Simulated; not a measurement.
The calculation used an electronic-structure code, DFT PBE, scalar-relativistic, plane waves, PAW. All cells share a 420 eV cutoff and Γ-centred k meshes spaced at most about 0.3 Å⁻¹ (about 0.25 or finer for metals, 2π included). No spin polarisation.

All energies are static (0 K, no zero-point motion).

Compare these two cells of Hf₃Cl, each relaxed at this level.

A.

Space group Pm-3m (No. 221). a = 4.756 Å, b = 4.756 Å, c = 4.756 Å, α = 90.00°, β = 90.00°, γ = 90.00°
| atom | site | symmetry | x | y | z |
| --- | --- | --- | --- | --- | --- |
| Hf | 3d | 4/mm.m | 0.5000 | 0.0000 | 0.0000 |
| Cl | 1a | m-3m | 0.0000 | 0.0000 | 0.0000 |

B.

Space group Fm-3m (No. 225). a = 7.012 Å, b = 7.012 Å, c = 7.012 Å, α = 90.00°, β = 90.00°, γ = 90.00°
```
atom  site  symmetry       x       y       z
  Hf    8c      -43m  0.2500  0.7500  0.7500
  Hf    4b      m-3m  0.5000  0.0000  0.0000
  Cl    4a      m-3m  0.0000  0.0000  0.0000
```

Question: Which form is favoured at zero pressure, and by what margin per atom?

Answer: B is lower, by 0.38 eV/atom. A has the anti-ReO3 type, space group Pm-3m (No. 221), 26.9 Å³/atom and no gap on its mesh; B has the BiF3 (D0_3) type, space group Fm-3m (No. 225), 21.5 Å³/atom and no gap. Counting Hf atoms around Cl (those within 1.25 times the shortest such distance or 1.15 times the sum of covalent radii; a plus sign parts nearer from farther groups), A has Cl 6 and B has Cl 8+6. The denser one is the lower, and pressure would at first widen the difference. Even the lower one lies +0.51 eV/atom against the reference forms of the elements (uncorrected), so neither is stable at this level. Both come from invented guesses.

These runs have no spin–orbit coupling, which can matter for Hf. In Pm-3m, Fm-3m an odd number of electrons in the primitive cell allows no gap without spin; a larger cell or a magnetic state could open one. A magnetic state wasn't ruled out in cells without spin, among them Pm-3m, Fm-3m. Cells relaxed within their symmetry can be saddle points.
